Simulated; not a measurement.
**Kick test of a cell of ZrTi3O8**

The cell was found from a structure generator's guess, not taken from experiment.

The calculation used DFT PBE, scalar-relativistic, plane waves, PAW. Plane waves to 420 eV, a k mesh through Γ of 8×8×4 on the computed 12-atom cell and Gaussian smearing (0.02 eV); no spin polarisation.

The cell below (12 atoms, space group P-4m2 (No. 115)) is relaxed within its symmetry.

```cif
data_structure
_symmetry_space_group_name_H-M 'P 1'
_symmetry_Int_Tables_number 1
_cell_length_a 3.4520
_cell_length_b 3.4520
_cell_length_c 10.6004
_cell_angle_alpha 90.000
_cell_angle_beta 90.000
_cell_angle_gamma 90.000
_cell_volume 126.32
loop_
_atom_site_label
_atom_site_type_symbol
_atom_site_fract_x
_atom_site_fract_y
_atom_site_fract_z
_atom_site_occupancy
Zr1 Zr 0.50000 0.50000 0.00000 1
Ti1 Ti 0.00000 0.00000 0.74563 1
Ti2 Ti 0.00000 0.00000 0.25437 1
Ti3 Ti 0.50000 0.50000 0.50000 1
O1 O 0.00000 0.50000 0.82628 1
O2 O 0.00000 0.50000 0.33390 1
O3 O 0.00000 0.50000 0.09432 1
O4 O 0.00000 0.50000 0.57888 1
O5 O 0.50000 0.00000 0.90568 1
O6 O 0.50000 0.00000 0.42112 1
O7 O 0.50000 0.00000 0.17372 1
O8 O 0.50000 0.00000 0.66610 1
```

For the test it was strained at random (σ = 1.5 % a component), the atoms were moved at random (σ = 0.10 Å), and all was relaxed again on a coarse 4×4×2 mesh (in the run’s order of axes) with 0.10 eV smearing, with no symmetry imposed.

Task: Is the structure stable against such a distortion?

Result: It doesn't return. The energy falls by 133 meV/atom on that mesh, the volume changes by 18.1 %, and the end has space group C2 (No. 5) at a loose tolerance. Relaxed again on an 8×8×4 mesh with 0.02 eV smearing, the new structure lies 134 meV/atom below the first (mesh in the axes of the run's cell; the cell below is made exact in the group named). Space group C2 (No. 5), monoclinic, a = 5.478 Å, b = 5.479 Å, c = 9.937 Å, β = 90.1°. Zr has 4 O at 2.03 Å, 2 O at 2.21 Å and 4 Ti at 3.19–3.34 Å; Ti on a site of symmetry 1 is surrounded by 1 O at 1.85 Å, 5 O at 1.97–2.11 Å, 2 Ti at 3.02–3.07 Å and 2 Zr at 3.19–3.34 Å; around Ti on a site of symmetry 2 lie 6 O at 1.93–2.01 Å; O on its first site is surrounded by 1 Ti at 1.85 Å, 1 Ti at 2.11 Å and 1 Zr at 2.21 Å; 3 more sites not described.

```
Zr Ti O
1.0
     2.73876   -2.73947    0.00000
     2.73876    2.73947    0.00000
    -0.01360    0.00000    9.93651
Zr Ti O
1 3 8
Direct
  0.37274 0.62726 0.00000
  0.37332 0.09532 0.73571
  0.90468 0.62668 0.26429
  0.86308 0.13692 0.50000
  0.37315 0.62934 0.77782
  0.87422 0.12743 0.30094
  0.87268 0.62801 0.06172
  0.37353 0.12307 0.53799
  0.37199 0.12732 0.93828
  0.87693 0.62647 0.46201
  0.37066 0.62685 0.22218
  0.87257 0.12578 0.69906
```

Wall times with 12 atoms in the input, where recorded: PBE single point, 1.6 s; PBE cell relaxation (3 runs), 20 to 67 s each. They ran on 4 threads of Intel Xeon 6975P-C (Granite Rapids). Launch command: `dft run input.yaml --threads 4 --pin off --max-ram 8192MiB --backend cpu --events-out ev --progress --plain --runs-dir out`. Each time covers all that its run computed. The hosts were shared, so the times are rough. The program was a development build.
